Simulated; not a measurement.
Input

```yaml
crystal:
  lattice:
    - [3.4014029632, 0.0, 0.0]
    - [-1.7007014816, 2.9457013746, 0.0]
    - [0.0, 0.0, 5.4430041633]
  atoms:
    - { symbol: Tl, position: [0.3333333333, 0.6666666667, 0.25] }
    - { symbol: Tl, position: [0.6666666667, 0.3333333333, 0.75] }
hamiltonian:
  xc: lda
  pseudopotentials:
    kind: paw
    paw:
      Tl: "pseudopotentials/Tl.paw"
basis:
  ecutwfc: 420
  fft_grid_basis: typed
kpoints:
  mp_grid: { grid: [11, 11, 6], shift: [0, 0, 0] }
magnetization:
  spin_polarized: false
scf:
  occupations: { method: gaussian, width: 0.6 }
  lower_state_search: "off"
output:
  stress: true
```

Output

```
Warning: the record states the generating functional pbe (its physics header spells it `PBE`), which answers neither for hamiltonian.xc's functional nor for the lda family's — results may be inconsistent (PPs are generated against a specific XC)
band count auto-derived: 18 (N_el = 26.0; filled up to band 13; 17 by the electrons, moments and atoms)
Engine: dft, aarch64-unknown-linux-gnu
Pseudopotentials: kind: paw
Pseudopotential: Tl, paw, valence charge 13, recommended cutoff 420 eV (normal) 
Functional definition: SPW92
  exchange = slater_x
  correlation = pw_c
Crystal: 2 atoms, lattice volume = 54.536 Å³
Basis set: ecut = 420 eV, 1087 PW (Γ)
Bands: 18, of which v1, the nominal top of the filled ones, is band 13 counted from 1 (12 counted from 0)
Symmetry: 24 space group operations
Space group: P63/mmc (ITA 194), of the structure as read, at distance tolerance 3.8e-5 Å
k-points: 64 of 726
Non-local potential: Tl, projectors of the file, l = 0: 2, l = 1: 2, l = 2: 2, l = 3: 1
PAW form: soft (Blöchl's): semilocal exchange-correlation on the pseudo side does not see the compensation charge
PAW frozen core: Tl, regenerated for the run's functional, and the local potential with it (the file was generated under x = pbe(κ = 0.804, μ = 0.2195149727645171), c = pbe(β = 0.06672455060314922))
PAW one-centre angular grid: Tl, 590 points (default); XC on 64 Gauss nodes
Initial density: superposition of atomic densities (neutral atoms: chi_scale 0, normalization atom), corrected by the library's trained network
Initial wavefunctions: pseudopotential atomic-orbital guess
Functional: x = slater, c = lda
SCF iter   1: F=—  HF=-22293.272568 eV  |F-HF|=—  |Δ(HF+E_count)|=         —  Δρ=4.96e-3  dr2=1.07e-2  ethr=1.77e-3  ⟨swp⟩=5.1  Hψ=5119  notcnv=0
SCF iter   2: F=—  HF=-22293.267106 eV  |F-HF|=—  |Δ(HF+E_count)|=   5.46e-3  Δρ=2.06e-3  dr2=1.96e-3  ethr=4.12e-5  ⟨swp⟩=2.7  Hψ=2526  notcnv=0
SCF iter   3: F=—  HF=-22293.266328 eV  |F-HF|=—  |Δ(HF+E_count)|=   7.78e-4  Δρ=2.17e-4  dr2=2.75e-5  ethr=7.55e-6  ⟨swp⟩=2.0  Hψ=1835  notcnv=0
SCF iter   4: F=—  HF=-22293.266332 eV  |F-HF|=—  |Δ(HF+E_count)|=   3.73e-6  Δρ=6.82e-5  dr2=2.88e-6  ethr=1.06e-7  ⟨swp⟩=2.3  Hψ=1961  notcnv=0
SCF iter   5: F=—  HF=-22293.266331 eV  |F-HF|=—  |Δ(HF+E_count)|=   6.57e-7  Δρ=1.71e-5  dr2=1.97e-7  ethr=1.11e-8  ⟨swp⟩=2.0  Hψ=1540  notcnv=0
SCF iter   6: F=-22293.266331 eV  HF=-22293.266331 eV  |F-HF|=2.63e-9  |Δ(HF+E_count)|=   1.95e-8  Δρ=4.19e-6  dr2=1.23e-8  ethr=3.85e-10  ⟨swp⟩=4.0  Hψ=3300  notcnv=0
SCF 1 converged in 6 iterations: F = -22293.266331 eV  dr2 = 1.23e-8
SCF converged after 6 iterations
Free energy (F): -22293.266331 eV
Harris-Foulkes:  -22293.266331 eV  (|F-HF|=2.63e-9)
Internal energy: -22293.115609 eV  (E = F + TS)
E sigma→0 (E₀):  -22293.190970 eV
Entropy (-TS):   -0.150722 eV (-75.361 meV/atom)
Fermi energy:    10.715984 eV
--- Per-component energies (eV) ---
  E_band       = 24.187061
  E_kinetic    = 667.881491
  E_local      = -1698.140870  (includes V_loc(G=0)·N_el)
  E_nonlocal   = 642.697476
  E_hartree    = 624.184039
  E_xc         = -458.431139
  E_vxc        = -286.921189  (∫ρ·V_xc dr)
  E_paw        = -19736.057132  (= ΣΔE_a)
  E_vpaw       = -549.696990  (= ΣTr[D̂ρ^β])
  E_aug_tail   = 0.000065  (compensation charges beyond the density's cutoff)
  E_ewald      = -2334.966419
  E_core_change = -0.283122  (= ΣΔE_core)
  E_smearing   = -0.150722  (= −TS)
  E_closure    = -0.000000  (closes the sum)
  Σ components = -22293.266331   (vs F -22293.266331, Δ=0.00e0)
--- Stress (GPa, compression-positive) ---
        0.200686       0.000000       0.000000
       -0.000000       0.200686       0.000000
        0.000000       0.000000       0.123936
  P = ⅓ Tr σ = 0.1751 GPa (1.751 kbar)
```

Command:

```sh
dft run input.yaml --threads 2 --pin off --max-ram 5120MiB --backend cpu --events-out ev --progress --plain --runs-dir out
```

On 2 threads of Arm Neoverse V1 (shared host) this took about 1.4 s of wall time and 2.5 s of CPU time, with 0.32 GiB at the peak.
